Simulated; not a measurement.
Method: DFT PBE, scalar-relativistic, plane waves, PAW. All cells share a 420 eV cutoff and Γ-centred k meshes spaced at most about 0.3 Å⁻¹ (about 0.25 or finer for metals, 2π included). No spin polarisation.

Each guess is relaxed in cell and atoms at zero pressure, on a coarse mesh first where it starts far from rest and then on a converged one. The steps can't lower the symmetry of the start, but it can rise. Energies are static (0 K, no zero-point motion).

Two unrelaxed guesses for Ge2F:

Guess 1.

```
CELL_PARAMETERS angstrom
3.27806 0.00000 0.00000
0.00000 3.27806 0.00000
0.00000 0.00000 9.45322
ATOMIC_POSITIONS crystal
Ge 0.00000 0.50000 0.12500
Ge 0.00000 0.50000 0.62500
Ge 0.50000 0.00000 0.37500
Ge 0.50000 0.00000 0.87500
F 0.00000 0.00000 0.00000
F 0.50000 0.50000 0.50000
```

Guess 2.

```
CELL_PARAMETERS angstrom
0.00000 1.98178 6.23407
1.88296 0.00000 6.23407
1.88296 1.98178 0.00000
ATOMIC_POSITIONS crystal
Ge 0.34058 0.34058 0.65942
Ge 0.65942 0.65942 0.34058
F 0.00000 0.00000 0.00000
```

**Question.** Do they relax into the same structure? If not, which is lower?

**Answer.** No. Guess 1 ends lower, by 49 meV/atom. Guess 1: P4_2/nmc at 16.9 Å³/atom → P4_2/nmc at 16.7 Å³/atom; Guess 2: Fmmm at 15.5 Å³/atom → Fmmm at 16.3 Å³/atom. Counting F atoms around Ge (those within 1.25 times the shortest such distance or 1.15 times the sum of covalent radii; the shortest distance is added where it is long for a bond), the end of guess 1 and the end of guess 2 both have Ge 2 from 2.4 Å. End of guess 1. Conventional cell: a = 2.792 Å, c = 12.830 Å. Around Ge lie 2 F at 2.38 Å; F has 4 Ge at 2.38 Å and 4 F at 2.79 Å. End of guess 2. Conventional cell: a = 2.877 Å, b = 5.157 Å, c = 13.181 Å. Around Ge lie 2 F at 2.42 Å; around F lie 4 Ge at 2.42 Å.

Ends held by symmetry can be saddle points. Neither end is the lowest form computed: that has space group Immm (No. 71) and lies 99 meV/atom below the better end. Weakly bound directions are ill-defined at this level, which has no dispersion term (P4_2/nmc, Fmmm), and this can change margins and order among such cells. In Fmmm an odd number of electrons in the primitive cell allows no gap without spin; a larger cell or a magnetic state could open one. Some candidate types were left out of the draw beforehand, so a known form may be missing.
